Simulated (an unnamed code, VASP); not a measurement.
# One calculation of Be, two programs

The input POSCAR:

```
Be
1.0
    2.2554104699      0.0000000000      0.0000000000
   -1.1277052350      1.9532427629      0.0000000000
    0.0000000000      0.0000000000      7.3661705948
Be
4
Direct
    0.0000000000      0.0000000000      0.0000000000
    0.0000000000      0.0000000000      0.5000000000
    0.3333333333      0.6666666667      0.2500000000
    0.6666666667      0.3333333333      0.7500000000
```

The input INCAR.step1:

```
PREC = Accurate
ENCUT = 600
ISMEAR = -1
SIGMA = 0.1
LREAL = False
LASPH = True
NELM = 60
GGA = PE
ALGO = Normal
EDIFF = 1E-4
LWAVE = True
LCHARG = False
```

Contents of INCAR.step2:

```
PREC = Accurate
ENCUT = 600
EDIFF = 1E-6
ISMEAR = -1
SIGMA = 0.1
LREAL = False
LASPH = True
NELM = 60
ALGO = Normal
ISIF = 3
LWAVE = False
LCHARG = False
METAGGA = R2SCAN
LMIXTAU = True
IBRION = 2
NSW = 80
EDIFFG = -0.01
ISTART = 1
```

The input KPOINTS:

```
Automatic mesh
0
Gamma
  16 16 5
```

Input for the unnamed code:

```yaml
crystal:
  lattice:
    - [2.2554104699, 0.0, 0.0]
    - [-1.127705235, 1.9532427629, 0.0]
    - [0.0, 0.0, 7.3661705948]
  atoms:
    - { symbol: Be, position: [0.0, 0.0, 0.0] }
    - { symbol: Be, position: [0.0, 0.0, 0.5] }
    - { symbol: Be, position: [0.3333333333, 0.6666666667, 0.25] }
    - { symbol: Be, position: [0.6666666667, 0.3333333333, 0.75] }
hamiltonian:
  xc: r2scan
  pseudopotentials:
    kind: paw
    paw:
      Be: "pseudopotentials/Be.paw"
basis:
  ecutwfc: 500
  fft_grid_basis: typed
kpoints:
  mp_grid: { grid: [16, 16, 5], shift: [0, 0, 0] }
magnetization:
  spin_polarized: false
scf:
  occupations: { method: fermi_dirac, width: 0.1 }
relax:
  max_steps: 60
  f_tol: 0.01
  cell: {}
output:
  write_density: true
  write_potential: true
  elf: true
  volumetric_format: npy
```

The cell was built by a generator and needn't be a form met in nature.

Alike in both runs: task relaxation of cell and atoms; functional r2SCAN; k mesh 16 × 16 × 5; occupations fermi-dirac, width 0.1 eV; no spin polarisation.

```csv
,VASP,unnamed code
version,VASP 6.6.1,unnamed code
potentials or method,"VASP PAW PBE potentials, release 64 (Be)","plane waves (500 eV) with PAW, scalar-relativistic"
plane-wave cutoff (eV),600,500
valence electrons in the cell,8,8
```

```tsv
	VASP	unnamed code	unnamed code less VASP
relaxed volume (Å³/atom)	7.91	7.90	-0.014
relaxed cell length with the largest relative difference (Å)	7.184	7.180	-0.0045
energy change over the relaxation (meV/atom)	-6	-7	-0.2
```

Caveats: the PAW data sets were made with another functional, which shifts forces and pressure a little (VASP).

How long it took:

- unnamed code: 21 s of wall time on 1 thread of an Intel Xeon Platinum 8259CL (Skylake/Cascade Lake), started by `dft run input.yaml --threads 1 --pin off --max-ram 3584MiB --backend cpu --events-out ev --progress --plain --runs-dir out`.

Each run was timed once on a shared host, so it is rough. The unnamed code's time covers its whole relaxation, of 5 steps. The unnamed code was a development build.
